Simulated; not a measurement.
## MoSi2-type ThSi2

The computed numbers are results of PBEsol, scalar-relativistic (no spin polarisation) in a plane-wave PAW code at 420 eV, 12×12×12 k-mesh, Gaussian smearing of 0.05 eV; PAW files: the program's generated set soft_2.

```cif
data_structure
_symmetry_space_group_name_H-M 'P 1'
_symmetry_Int_Tables_number 1
_cell_length_a 5.6553
_cell_length_b 5.6553
_cell_length_c 5.6553
_cell_angle_alpha 144.893
_cell_angle_beta 144.893
_cell_angle_gamma 50.494
_cell_volume 59.52
loop_
_atom_site_label
_atom_site_type_symbol
_atom_site_fract_x
_atom_site_fract_y
_atom_site_fract_z
_atom_site_occupancy
Th1 Th 0.00000 0.00000 0.00000 1
Si1 Si 0.29609 0.29609 0.00000 1
Si2 Si 0.70391 0.70391 0.00000 1
```

This is a trial structure; measured cells of the compound in the Crystallography Open Database are in space group P6/mmm.

The cell above was scaled in volume, and shape and atoms were relaxed at each volume within its symmetry. Energies are counted from the cell above.

```json
{"V (Å³/atom)": "19.05", "ΔE (meV/atom)": "11.5", "P (GPa)": "4.7"}
{"V (Å³/atom)": "19.44", "ΔE (meV/atom)": "2.9", "P (GPa)": "2.3"}
{"V (Å³/atom)": "19.84", "ΔE (meV/atom)": "0.0", "P (GPa)": "0.1"}
{"V (Å³/atom)": "20.24", "ΔE (meV/atom)": "?", "P (GPa)": "?"}
{"V (Å³/atom)": "20.63", "ΔE (meV/atom)": "9.2", "P (GPa)": "-3.7"}
```

**Question.** Fill in the withheld row.

**Answer.** ΔE (meV/atom): 2.2, P (GPa): -1.9.

**Question.** What do the points give for the equilibrium volume, the bulk modulus and its pressure derivative (third-order Birch–Murnaghan)?

**Answer.** V0 = 19.86 Å³/atom, B0 = 104 GPa, B0′ isn't fixed: the energies give 3.1, and a fit of the pressures differs by over 0.35.

B0·V0 = 104.1 GPa × 19.86 Å³ = 12.90 eV/atom sets the scale: near the minimum ΔE ≈ ½ B0 V0 x², with x = V/V0 − 1, and a pressure of 1.0 GPa squeezes the volume by about 1 %. At the ends of the curve: x = −4.1 % predicts 10.9 meV/atom and the run gives 11.5; x = +3.9 % predicts 9.8 meV/atom and the run gives 9.2. Compression costs more and expansion less than the parabola says, since the crystal stiffens as it shrinks; B0′ measures that.

Scalar-relativistic only: spin–orbit splittings of the heavy atoms' levels are missing. The run is a metal.

Wall time of the runs with 3 atoms in the input, where recorded: PBEsol single point, 10 s; PBEsol fixed-volume relaxation (4 runs), 11 to 14 s each. They ran on 4 threads (processor not recorded). The times give a sense of scale, and aren't a controlled comparison. The program was a development build.
